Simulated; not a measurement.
These are results of an electronic-structure code, DFT PBE, scalar-relativistic, plane waves, PAW, and for the lanthanide a 4f-in-core norm-conserving potential, not measurements. All cells share a 690 eV cutoff and Γ-centred k meshes spaced about 0.3 Å⁻¹ or finer (0.25 for metals, 2π included). No spin polarisation.

Temperature and zero-point effects are left out.

Compare these two cells of SmNb, each relaxed at this level.

A.

```
CELL_PARAMETERS angstrom
5.41894 0.00000 0.00000
-2.70947 4.69294 0.00000
0.00000 0.00000 8.16708
ATOMIC_POSITIONS crystal
Sm 0.00000 0.00000 0.00000
Sm 0.00000 0.00000 0.50000
Sm 0.33333 0.66667 0.25000
Sm 0.66667 0.33333 0.75000
Nb 0.33333 0.66667 0.60227
Nb 0.66667 0.33333 0.10227
Nb 0.66667 0.33333 0.39773
Nb 0.33333 0.66667 0.89773
```

B.

```
CELL_PARAMETERS angstrom
3.40915 0.00000 0.00000
-1.70458 2.95241 0.00000
0.00000 0.00000 10.09582
ATOMIC_POSITIONS crystal
Sm 0.33333 0.66667 0.65828
Sm 0.66667 0.33333 0.34172
Nb 0.33333 0.66667 0.09222
Nb 0.66667 0.33333 0.90778
```

Task: Which is lower in energy, and by how much?

Result: B is lower, by 18 meV/atom. A has space group P6_3/mmc (No. 194), 26.0 Å³/atom and no gap on its mesh; B has Sm and Nb ordered on hcp sites, space group P-3m1 (No. 164), 25.4 Å³/atom and no gap. Counting all near atoms (those within 1.25 times the shortest distance at each site; a plus sign parts nearer from farther groups; a slash parts the counts of unlike sites), A has Sm 2+6/6+6, Nb 1+1 and B has Sm 9+3, Nb 3+3. Even the lower one lies +0.39 eV/atom against the reference forms of the elements (uncorrected), so neither is stable at this level. Both come from trial cells of a structure search, whose lowest cell (P4/nmm, 25.5 Å³/atom) lies 198 meV/atom below the lower of the two.

For metals, differences of a few meV/atom aren't resolved. Trial moments fell under 0.15 μB along the way in P6_3/mmc and P-3m1; another start might hold them. Cells relaxed within their symmetry can be saddle points. Some candidate types were left out of the draw beforehand, so a known form may be missing.

The lanthanide is trivalent by construction, without f bands, f moments or other valences.

Wall-clock times with 4 to 8 atoms in the input, where recorded: PBE single point (2 runs), 21 to 80 s each; PBE cell relaxation (3 runs), 94 s to 3.6 min each. They ran on one thread of Arm Neoverse V2. Launch command: `dft run input.yaml --threads 1 --pin off --max-ram 2816MiB --backend cpu --events-out ev --progress --plain --runs-dir out`. This isn't a like-for-like benchmark. The hosts were shared with other jobs. The program was a development build.
